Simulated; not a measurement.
# C (P4/mmm): a series of runs, part 2 of 2

The steps go on from the part before.

### Step 3. Relaxation of cell and atoms, PBE+D3(BJ)

Input file input.yaml:

```yaml
crystal:
  lattice:
    - [4.25517, 0.0, 0.0]
    - [0.0, 4.25517, 0.0]
    - [0.0, 0.0, 1.28229]
  atoms:
    - { symbol: C, position: [0.5, 0.5, 0.5] }
hamiltonian:
  xc: pbe
  pseudopotentials: { kind: paw }
  dispersion: d3bj
kpoints:
  mp_grid: { grid: [6, 6, 20] }
scf:
  occupations: { method: fermi_dirac, width: 0.05 }
output:
  forces: true
  stress: true
  eigenvalues: true
relax:
  f_tol: 0.01
  max_steps: 40
  cell: { stress_tol: 0.05 }
```

Potentials or basis: built-in PAW.

On the command line:

```console
> dft run input.yaml --threads 2 --pin off --max-ram 5632MiB --backend cpu --events-out ev --progress --plain --runs-dir out
```

What it wrote:

```text
Warning: RAYON_NUM_THREADS=2 ignored (pool sized by the plan → 2); use --threads N
Engine: dft, aarch64-unknown-linux-gnu
Pseudopotentials: kind: paw
Pseudopotential: C, paw, valence charge 4, recommended cutoff 420 eV (normal), C.paw
Functional definition: PBE
  parameter kappa = 0.804
  parameter beta = 0.06672455060314922
  exchange = pbe_x(kappa = kappa, mu = beta*pi^2/3)
  correlation = pbe_c(beta = beta)
Crystal: 1 atoms, lattice volume = 23.218 Å³
Basis set: ecut = 420 eV, 445 PW (Γ), exchange–correlation on 60×60×18 points (8 copies of the dense FFT grid, shifted against one another)
Bands: 6, of which v1, the nominal top of the filled ones, is band 2 counted from 1 (1 counted from 0)
Symmetry: 16 space group operations
Space group: P4/mmm (ITA 123), of the structure as read, at distance tolerance 2.9e-5 Å
k-points: 110 of 720
Non-local potential: C, projectors of the file, l = 0: 2, l = 1: 2, l = 2: 1
PAW form: soft (Blöchl's): semilocal exchange-correlation on the pseudo side does not see the compensation charge
PAW one-centre angular grid: C, 110 points (default); XC on 64 Gauss nodes
[... 179 lines left out ...]
  E_vpaw       = -6.886941  (= ΣTr[D̂ρ^β])
  E_aug_tail   = 0.000008  (compensation charges beyond the density's cutoff)
  E_ewald      = -87.802753
  E_disp       = -0.119801  (pairwise vdW)
  E_smearing   = -0.000140  (= −TS)
  E_closure    = 0.000000  (closes the sum)
  Σ components = -250.055752   (vs F -250.055752, Δ=0.00e0)
--- Forces (eV/Å), atoms counted from 1 ---
  atom   1  C     -0.00000000     0.00000000    -0.00000000
  max |Σ_I F_I| component: 1.10e-29 eV/Å
--- Stress (GPa, compression-positive) ---
       -0.018146       0.000000       0.000000
        0.000000      -0.018146       0.000000
        0.000000       0.000000      -0.032936
  P = ⅓ Tr σ = -0.0231 GPa (-0.231 kbar)
--- Band table (eV; the first three rows and the last of 110) ---
  k-point 0: bands = ["-14.4856", "-2.3295", "-2.3295", "7.1539", "12.1224", "21.4501"]
  k-point 1: bands = ["-14.3507", "-2.1150", "-2.1150", "7.3210", "12.3508", "21.6706"]
  k-point 2: bands = ["-13.9505", "-1.4733", "-1.4733", "7.8165", "13.0361", "22.3307"]
  k-point 109: bands = ["-6.8824", "11.2370", "12.9795", "12.9795", "24.0391", "24.0391"]
--- Relaxed structure (12 steps of the walk, 11 accepted, 3 SCFs on fresh bases) ---
  F+E_penalty+E_count = -250.05575160 eV   max|allowed force component| = 0.000e0 eV/Å   (the final SCF, on the basis selected at the relaxed cell)
  cell:  # Å, volume = 13.7468 Å³
    - [3.274791413000677, 4.2371716640514584e-33, 0.0]
    - [4.2371716640514584e-33, 3.274791413000677, 0.0]
    - [0.0, 0.0, 1.2818393911480856]
  atoms:
    - { symbol: C, position: [0.5, 0.5, 0.5000000000000001] }
```

It took 11 s on 2 threads of Arm Neoverse V1, shared host; peak memory 0.27 GiB.

Results:

* Free energy: -250.0558 eV
* Relaxed volume: 13.75 Å³/atom
* Relaxed cell: a = 3.275 Å, b = 3.275 Å, c = 1.282 Å, α = 90.00°, β = 90.00°, γ = 90.00°
* Space group after relaxing (to 0.05 Å): P4/mmm (No. 123)
* Energy gained by relaxing: 72.2 meV/atom
* Ionic steps: 14
* Pressure after relaxing: 0.0 GPa
* Band gap on the k mesh: none (metal or under the smearing width)

Step by step:
```tsv
step	energy change (eV)	largest force (eV/Å)	volume (Å³)
1	0.0000	0.0000	23.22
2	-0.0055	0.0000	22.49
3	-0.0226	0.0000	20.32
4	-0.0413	0.0000	18.24
5	-0.0602	0.0000	16.28
6	-0.0738	0.0000	14.42
7	-0.0744	0.0000	14.27
8	-0.0748	0.0000	14.11
9	-0.0717	0.0000	14.11
10	-0.0731	0.0000	13.72
11	-0.0729	0.0000	13.80
12	-0.0722	0.0000	13.80
13	-0.0724	0.0000	13.75
14	-0.0722	0.0000	13.75
```

Final structure:
```
C
1.0
     3.27479    0.00000    0.00000
     0.00000    3.27479    0.00000
     0.00000    0.00000    1.28184
C
1
Direct
  0.50000 0.50000 0.50000
```

Levels at points of the mesh, in eV from the Fermi level:
| k point | band 1 | band 2 | band 3 | band 4 | band 5 |
| --- | --- | --- | --- | --- | --- |
| (0.00, 0.00, 0.00) | -16.62 | -4.46 | -4.46 | 5.02 | 9.99 |
| (0.00, 0.00, -0.50) | -9.09 | 8.08 | 11.52 | 11.52 | 24.41 |
| (0.00, -0.50, 0.00) | -16.25 | -6.39 | -4.26 | 8.85 | 9.33 |
| (0.00, -0.50, -0.50) | -9.05 | 8.62 | 10.70 | 11.60 | 20.84 |
| (-0.50, -0.50, 0.00) | -15.93 | -5.96 | -5.96 | 6.22 | 14.40 |
| (-0.50, -0.50, -0.50) | -9.01 | 9.11 | 10.85 | 10.85 | 21.91 |

Caveat: the volume moved by over 15 %; the plane-wave basis is chosen anew once the cell has moved, so the energies of steps on either side of that aren't comparable; the pressure holds a Pulay correction of +0.4 GPa for the finite cutoff; pairwise dispersion overbinds metals, which lowers pressure and volume.

### Step 4. Relaxation of cell and atoms, PBE+D3(BJ)-ATM

input.yaml: that of step 3 with these lines changed.

```diff
@@ -10,3 +10,3 @@
   pseudopotentials: { kind: paw }
-  dispersion: d3bj
+  dispersion: d3bjatm
 kpoints:
```

On the command line:

```console
> dft run input.yaml --threads 2 --pin off --max-ram 5632MiB --backend cpu --events-out ev --progress --plain --runs-dir out
```

It took 13 s on 2 threads of Arm Neoverse V1, shared host; peak memory 0.27 GiB.

Results (log left out):

```
Free energy                            : -250.0506 eV
Relaxed volume                         : 13.84 Å³/atom
Relaxed cell                           : a = 3.285 Å, b = 3.285 Å, c = 1.282 Å, α = 90.00°, β = 90.00°, γ = 90.00°
Space group after relaxing (to 0.05 Å) : P4/mmm (No. 123)
Energy gained by relaxing              : 69.0 meV/atom
Ionic steps                            : 14
Pressure after relaxing                : 0.0 GPa
Band gap on the k mesh                 : none (metal or under the smearing width)
```

Step by step:
| step | energy change (eV) | largest force (eV/Å) | volume (Å³) |
| --- | --- | --- | --- |
| 1 | 0.0000 | 0.0000 | 23.22 |
| 2 | -0.0052 | 0.0000 | 22.52 |
| 3 | -0.0217 | 0.0000 | 20.34 |
| 4 | -0.0398 | 0.0000 | 18.26 |
| 5 | -0.0580 | 0.0000 | 16.29 |
| 6 | -0.0709 | 0.0000 | 14.44 |
| 7 | -0.0713 | 0.0000 | 14.32 |
| 8 | -0.0716 | 0.0000 | 14.21 |
| 9 | -0.0685 | 0.0000 | 14.21 |
| 10 | -0.0698 | 0.0000 | 13.85 |
| 11 | -0.0697 | 0.0000 | 13.90 |
| 12 | -0.0689 | 0.0000 | 13.90 |
| 13 | -0.0691 | 0.0000 | 13.84 |
| 14 | -0.0690 | 0.0000 | 13.84 |

Final structure:
```
CELL_PARAMETERS angstrom
3.28527 0.00000 0.00000
0.00000 3.28527 0.00000
0.00000 0.00000 1.28200
ATOMIC_POSITIONS crystal
C 0.50000 0.50000 0.50000
```

Levels at points of the mesh, in eV from the Fermi level:
```csv
k point,band 1,band 2,band 3,band 4,band 5,band 6
"(0.00, 0.00, 0.00)",-16.61,-4.47,-4.47,5.00,9.96,19.22
"(0.00, 0.00, -0.50)",-9.09,8.09,11.51,11.51,24.41,25.13
"(0.00, -0.50, 0.00)",-16.25,-6.38,-4.28,8.81,9.28,13.93
"(0.00, -0.50, -0.50)",-9.05,8.61,10.71,11.58,20.85,25.69
"(-0.50, -0.50, 0.00)",-15.93,-5.95,-5.95,6.22,14.30,14.30
"(-0.50, -0.50, -0.50)",-9.01,9.09,10.85,10.85,21.91,21.91
```

Caveat: the volume moved by over 15 %; the plane-wave basis is chosen anew once the cell has moved, so the energies of steps on either side of that aren't comparable; the pressure holds a Pulay correction of +0.4 GPa for the finite cutoff; pairwise dispersion overbinds metals, which lowers pressure and volume.

### Step 5. Relaxation of cell and atoms, PBE+D4

input.yaml: that of step 4 with these lines changed.

```diff
@@ -10,3 +10,3 @@
   pseudopotentials: { kind: paw }
-  dispersion: d3bjatm
+  dispersion: d4
 kpoints:
```

On the command line:

```console
> dft run input.yaml --threads 2 --pin off --max-ram 5632MiB --backend cpu --events-out ev --progress --plain --runs-dir out
```

Run time: 12 s. Hardware: 2 threads of Arm Neoverse V1, shared host; peak memory 0.27 GiB.

It converged, with:

```
Free energy                            : -250.0575 eV
Relaxed volume                         : 13.77 Å³/atom
Relaxed cell                           : a = 3.277 Å, b = 3.277 Å, c = 1.282 Å, α = 90.00°, β = 90.00°, γ = 90.00°
Space group after relaxing (to 0.05 Å) : P4/mmm (No. 123)
Energy gained by relaxing              : 72.0 meV/atom
Ionic steps                            : 14
Pressure after relaxing                : 0.0 GPa
Band gap on the k mesh                 : none (metal or under the smearing width)
```

The path:
| step | energy change (eV) | largest force (eV/Å) | volume (Å³) |
| --- | --- | --- | --- |
| 1 | 0.0000 | 0.0000 | 23.22 |
| 2 | -0.0056 | 0.0000 | 22.48 |
| 3 | -0.0228 | 0.0000 | 20.31 |
| 4 | -0.0414 | 0.0000 | 18.24 |
| 5 | -0.0602 | 0.0000 | 16.27 |
| 6 | -0.0736 | 0.0000 | 14.42 |
| 7 | -0.0741 | 0.0000 | 14.28 |
| 8 | -0.0746 | 0.0000 | 14.13 |
| 9 | -0.0715 | 0.0000 | 14.13 |
| 10 | -0.0728 | 0.0000 | 13.75 |
| 11 | -0.0727 | 0.0000 | 13.82 |
| 12 | -0.0719 | 0.0000 | 13.82 |
| 13 | -0.0721 | 0.0000 | 13.77 |
| 14 | -0.0720 | 0.0000 | 13.77 |

Final structure:
```yaml
crystal:
  lattice:
    - [3.27729, 0.00000, 0.00000]
    - [0.00000, 3.27729, 0.00000]
    - [0.00000, 0.00000, 1.28185]
  atoms:
    - { symbol: C, position: [0.50000, 0.50000, 0.50000] }
```

Levels at points of the mesh, in eV from the Fermi level:
```tsv
k point	band 1	band 2	band 3	band 4	band 5	band 6
(0.00, 0.00, 0.00)	-16.62	-4.46	-4.46	5.02	9.98	19.29
(0.00, 0.00, -0.50)	-9.09	8.09	11.52	11.52	24.41	25.15
(0.00, -0.50, 0.00)	-16.25	-6.39	-4.27	8.84	9.32	13.97
(0.00, -0.50, -0.50)	-9.05	8.62	10.70	11.59	20.84	25.72
(-0.50, -0.50, 0.00)	-15.93	-5.96	-5.96	6.22	14.38	14.38
(-0.50, -0.50, -0.50)	-9.01	9.10	10.85	10.85	21.91	21.91
```

Caveat: the volume moved by over 15 %; the plane-wave basis is chosen anew once the cell has moved, so the energies of steps on either side of that aren't comparable; the pressure holds a Pulay correction of +0.4 GPa for the finite cutoff; pairwise dispersion overbinds metals, which lowers pressure and volume.

### Step 6. For comparison

An earlier run on the cell as given: functional PBE; potentials or basis built-in PAW; cutoff 420 eV (not typed: the program's choice for these potentials); k mesh 6 × 6 × 20; occupations fermi-dirac, width 0.05 eV; no spin polarisation.

- Pressure: 0.2 GPa
- Band gap on the k mesh: none (metal or under the smearing width)

### Step 7. The runs side by side

```csv
task,level,cell,gap on the mesh (eV),pressure (GPa),relaxed volume (Å³/atom)
relaxation of cell and atoms,PBE,relaxed,none,0.0,15.75
relaxation of cell and atoms,PBE+D3(BJ),relaxed,none,0.0,13.75
relaxation of cell and atoms,PBE+D3(BJ)-ATM,relaxed,none,0.0,13.84
relaxation of cell and atoms,PBE+D4,relaxed,none,0.0,13.77
single point,PBE,as given,none,0.2,-
```

Alike in all rows: potentials or basis built-in PAW; no spin polarisation; k mesh 6 × 6 × 20; cutoff (eV) 420; smearing fermi-dirac 0.05 eV.

Caveats: the volume moved by over 15 % (some runs); the plane-wave basis is chosen anew once the cell has moved, so the energies of steps on either side of that aren't comparable (some runs); pairwise dispersion overbinds metals, which lowers pressure and volume (some runs).

Total energies depend on the potentials used, so only differences within one code and one set of settings carry meaning.
